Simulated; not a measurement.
## ScGa3P4 in 8 trial structures

ScGa3P4 was placed in 8 structures, borrowed from other compounds or built from prototypes, and relaxed with PBEsol and then r2SCAN+rVV10, symmetry kept. Energies are static, from a final single point; gaps are the least over its mesh and special points. No spin polarisation and no zero-point or thermal terms; whether a cell exists isn't addressed.

| start | ends in | volume (Å³/atom) | energy, r2SCAN+rVV10 (meV/atom) | gap, r2SCAN+rVV10 (eV) | shaken (PBEsol) |
| --- | --- | --- | --- | --- | --- |
| NbTl3S4 type (No. 217) | Im-3m | 16.22 | 606 | metal | falls 221 meV |
| MgZn3S4 type (No. 6) | Pm | 21.59 | 27 | 1.48 | returns (8 atoms) |
| CaCd3O4 type (No. 65) | Cmmm | 17.29 | 250 | metal | returns (8 atoms) |
| BeZn3S4 type (No. 160) | R3m | 21.44 | 0 | 1.28 | falls 46 meV |
| VCu3S4 type (No. 215) | P-43m | 21.75 | 222 | 1.83 | returns (8 atoms) |
| CdHg3Te4 type (No. 215) | P-43m | 21.62 | 37 | 1.63 | returns (8 atoms) |
| AlGa3N4 type (No. 6) | Pm | 21.59 | 27 | 1.48 | returns (8 atoms) |
| BaSr3O4 type (No. 221) | Pm-3m | 17.50 | 252 | metal | falls 15 meV |

Energies count from the lowest cell; the last column tells what a randomly displaced small cell does when relaxed without symmetry, which tests only the distortions that fit it.

Of the symmetric cells the lowest is the one started from BeZn3S4 type (No. 160), which ends in R3m (No. 160), 27 meV an atom below the next (AlGa3N4 type (No. 6)). With PBEsol alone and the shaken cells counted, the lowest of the cells computed is the shaken one from BeZn3S4 type (No. 160) (R3m), about 46 meV an atom below the lowest symmetric cell, that from BeZn3S4 type (No. 160). Other structures, not tried here, could lie lower.

The start from MgZn3S4 type (No. 6) relaxes into the same structure as AlGa3N4 type (No. 6). The cells shaken are PBEsol's, whose volumes can differ from those tabled by ten per cent. The falls are PBEsol's, in meV an atom on the shaken cell's own mesh; a cell that falls isn't a minimum, and its place in the table may change once it distorts.

The cells in order of energy (the first three):
- BeZn3S4 type (No. 160): R3m, 21.44 Å³ an atom. Sc has 4 P at 2.50–2.61 Å; Ga has 4 P at 2.36–2.38 Å; Ga has 4 P at 2.36–2.37 Å; P has 4 Ga at 2.36–2.37 Å; P has 1 Ga at 2.36 Å and 3 Sc at 2.50 Å; P has 3 Ga at 2.38 Å and 1 Sc at 2.61 Å.
- AlGa3N4 type (No. 6): Pm, 21.59 Å³ an atom. Around Sc lie 4 P at 2.49–2.57 Å; around Ga lie 4 P at 2.37–2.41 Å; around Ga lie 4 P at 2.35–2.40 Å; around Ga lie 4 P at 2.33–2.38 Å; around P lie 3 Ga at 2.36–2.37 Å and 1 Sc at 2.53 Å; around P lie 2 Ga at 2.33–2.35 Å and 2 Sc at 2.49 Å; around P lie 4 Ga at 2.38–2.40 Å; around P lie 3 Ga at 2.39–2.41 Å and 1 Sc at 2.57 Å.
- CdHg3Te4 type (No. 215): P-43m, 21.62 Å³ an atom. Around Sc lie 4 P at 2.51 Å; around Ga lie 4 P at 2.38 Å; around P lie 3 Ga at 2.38 Å and 1 Sc at 2.51 Å.

The lowest symmetric cell:
```xyz
8
Lattice="1.9458 1.1234 13.0801 -1.9458 1.1234 13.0801 0.0000 -2.2468 13.0801" Properties=species:S:1:pos:R:3 pbc="T T T"
Sc    0.0000    0.0000   29.3937
Ga    0.0000    0.0000   -0.1581
Ga    0.0000    0.0000    9.8037
Ga    0.0000    0.0000   19.7621
P     0.0000    0.0000   36.7199
P     0.0000    0.0000    7.4407
P     0.0000    0.0000   17.3998
P     0.0000    0.0000   26.7886
```

Spin-orbit coupling is left out.

Wall times with 8 atoms in the input: r2SCAN+rVV10 single point (8 runs), 8.2 to 41 s each; PBEsol relaxation (16 runs), 9.3 s to 2.9 min each; r2SCAN+rVV10 relaxation (8 runs), 19 to 80 s each. They ran on 4 threads of various Arm Neoverse and Intel Xeon processors. Launch command: `dft run input.yaml --threads 4 --pin off --max-ram 4608MiB --backend cpu --events-out ev --progress --plain --runs-dir out`. The times give a sense of scale, and aren't a controlled comparison. The hosts were shared, so the times are rough. The program was a development build.
